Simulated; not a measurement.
# Formation energy of ReO3-type ThTe₃

Level of theory: DFT, PBEsol, scalar-relativistic, no spin polarisation; plane waves to 420 eV with PAW datasets, 6×6×6 k-mesh, Gaussian smearing of 0.05 eV. The datasets are the program's generated set soft_2.

This is a trial structure made by placing the elements on a prototype's sites, so it needn't be the stable form. The ideal cubic cell shuts out tilts of the octahedra, which such structures often take.

It takes space group Pm-3m (No. 221, cubic). The conventional cell has a = 6.044 Å, b = 6.044 Å, c = 6.044 Å, α = 90.00°, β = 90.00°, γ = 90.00°. Th (site symmetry m-3m) is surrounded by 6 Te at 3.02 Å. Around Te (site symmetry 4/mmm) lie 2 Th at 3.02 Å. (Shells end 15 % past the nearest neighbour.)

The elements were computed in their standard states with the same datasets, cutoff and functional (metals past bismuth relaxed, though not below 94.5 % of their measured volumes, the rest of the way estimated from pressure and bulk modulus). Absolute energies hang on the potentials; compare differences alone.

Energy of the relaxed cell (4 atoms, smearing extrapolated to zero): -33761.743 eV. Elements, in eV/atom: Th -13056.138, Te -6901.513.

Task: What is the formation energy?

Result: [-33761.743 − (1 × -13056.138 + 3 × -6901.513)] / 4 = -0.27 eV/atom, or -26 kJ per mole of atoms.

The value is for 0 K, without zero-point energy. A negative value shows stability against the elements alone, not against other compounds or structures.

A formal count (Th⁴⁺, Te²⁻) falls 2 electrons a formula unit short of closing the anions' shells, so the anion bands keep holes, which fits the metal found.

No spin–orbit coupling, a notable omission for heavy elements. The program warned that the potential is rough where the density is thin (voids or gaps), so long spacings are poorly fixed.

Run times: 5 of the runs behind this (PBEsol single point; inputs of 4 atoms) took 3.4 to 18 s of wall time each (median 4 s), on 4 threads of Arm Neoverse V1. Launch command: `dft run input.yaml --threads 4 --pin off --max-ram 4096MiB --backend cpu --events-out ev --progress --plain --runs-dir out`. The hosts were shared, and the program was a development build.
